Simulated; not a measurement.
Ag2BrCl as one 4-atom ordering (P4/mmm) on the rocksalt lattice, relaxed with r2SCAN. It is tetragonal, P4/mmm (No. 123); conventional cell a = 4.017 Å, c = 5.653 Å, 22.81 Å³ an atom. Cl has 6 Ag at 2.83–2.84 Å; Ag has 2 Cl at 2.83 Å and 4 Br at 2.84 Å; Br has 6 Ag at 2.83–2.84 Å; Ag has 2 Br at 2.83 Å and 4 Cl at 2.84 Å.

4 runs of a plane-wave code on this cell differ in the functional (and in the settings that go with it). Levels are in eV from each run's valence top; v1 is the last filled band, c1 the first empty one.

Run A, mean stress +1.1 GPa (compression positive):
```
point     v4     v3     v2     v1    c1    c2
    Γ  -2.87  -2.26  -2.21  -2.21  2.63  3.98
    X  -2.35  -2.21  -0.68  -0.13  6.58  7.25
    M  -2.94  -2.87  -2.86  -2.86  3.80  4.17
    Z  -2.05  -2.05  -1.94  -1.81  4.99  5.61
```

Run B, mean stress +1.2 GPa (compression positive):
```
point     v4     v3     v2     v1    c1    c2
    Γ  -2.82  -2.25  -2.20  -2.20  1.96  3.26
    X  -2.31  -2.18  -0.66  -0.12  5.84  6.52
    M  -2.90  -2.83  -2.82  -2.82  3.08  3.45
    Z  -2.03  -2.03  -1.90  -1.78  4.27  4.88
```

Run C, mean stress 0.0 GPa (compression positive):
```
point     v4     v3     v2     v1    c1    c2
    Γ  -2.37  -2.33  -2.33  -2.26  1.18  2.37
    X  -1.97  -1.97  -0.53  -0.11  4.91  5.63
    M  -2.38  -2.30  -2.26  -2.25  2.21  2.54
    Z  -1.92  -1.92  -1.65  -1.56  3.42  3.96
```

Run D, mean stress +1.4 GPa (compression positive):
```
point     v4     v3     v2     v1    c1    c2
    Γ  -2.29  -2.27  -2.25  -2.25  0.59  1.79
    X  -2.00  -1.94  -0.51  -0.11  4.33  5.07
    M  -2.35  -2.27  -2.27  -2.24  1.64  1.95
    Z  -1.88  -1.88  -1.72  -1.63  2.88  3.46
```

Question: Match the runs to PBE, r2SCAN, HSE06, PBE0.

Answer: A is PBE0, B is HSE06, C is r2SCAN, D is PBE. In order of the gap: PBE 0.59, r2SCAN 1.18, HSE06 1.96, PBE0 2.63 eV. The stress vanishes for r2SCAN, which relaxed the cell.

Note: simulated data, non-magnetic, for a generated structure that need not be the stable one.

The runs are scalar-relativistic, without spin-orbit coupling.

The program warns that its thresholds are loose for a hybrid's stress.

The meshes of the hybrids are coarse, so their gaps aren't converged to the digits shown.

Wall time of the runs with 4 atoms in the input: PBE band structure, 5.8 s; r2SCAN single point, 8.1 s; PBE relaxation, 15 s; r2SCAN relaxation, 24 s; PBE0 single point, 75 s; HSE06 single point, 76 s. They ran on 2 threads of Arm Neoverse V1. Launch command: `dft run input.yaml --threads 2 --pin off --max-ram 2211MiB --backend cpu --events-out ev --progress --plain --runs-dir out`. The times give a sense of scale, and aren't a controlled comparison. The hosts were shared, so the times are rough. The program was a development build.
